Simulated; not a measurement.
# Two states of EuHg

```yaml
crystal:
  lattice:
    - [7.73158, 0.01731, 0.05851]
    - [0.00866, 3.85431, 0.02224]
    - [0.02925, 0.02224, 3.90268]
  atoms:
    - { symbol: Hg, position: [0.24404, 0.48256, 0.46842] }
    - { symbol: Hg, position: [0.73672, 0.49138, 0.44807] }
    - { symbol: Eu, position: [0.00573, 0.00944, 0.99888] }
    - { symbol: Eu, position: [0.50057, 0.99928, 0.01142] }
```

Method: r2SCAN; PAW, plane waves to 500 eV, 3×5×5 (shifted by 0, 0.5, 0.5 steps) mesh, gaussian occupations (width 0.0764 eV), atoms fixed.

State A: Eu3 up, Eu4 up (collinear spin). State B: Eu3 up, Eu4 down (collinear spin).

**Question.** Which state is lower, and how do they differ?

**Answer.** State B is lower by 3.6 meV an atom at zero smearing. So small a gap isn't resolved on this mesh where a state is a metal.

```csv
state,free energy (meV/atom),largest moment in a small sphere (μB),net moment (μB/cell),gap on mesh (eV),pressure (GPa),largest force (eV/Å)
A,3.7,6.87,14.28,metal,0.3,0.53
B,0.0,6.85,0.00,metal,0.2,0.52
```

Origin: a strained cell with displaced atoms, so it need not be a known compound. Caveats: the k mesh is coarse if the cell is a metal; f shells without a U or exact exchange are poorly placed.

Time and hardware: two timed runs behind this (inputs of 4 atoms) took 1.7 min of wall time each, on 2 threads (processor not recorded). The program was a development build.
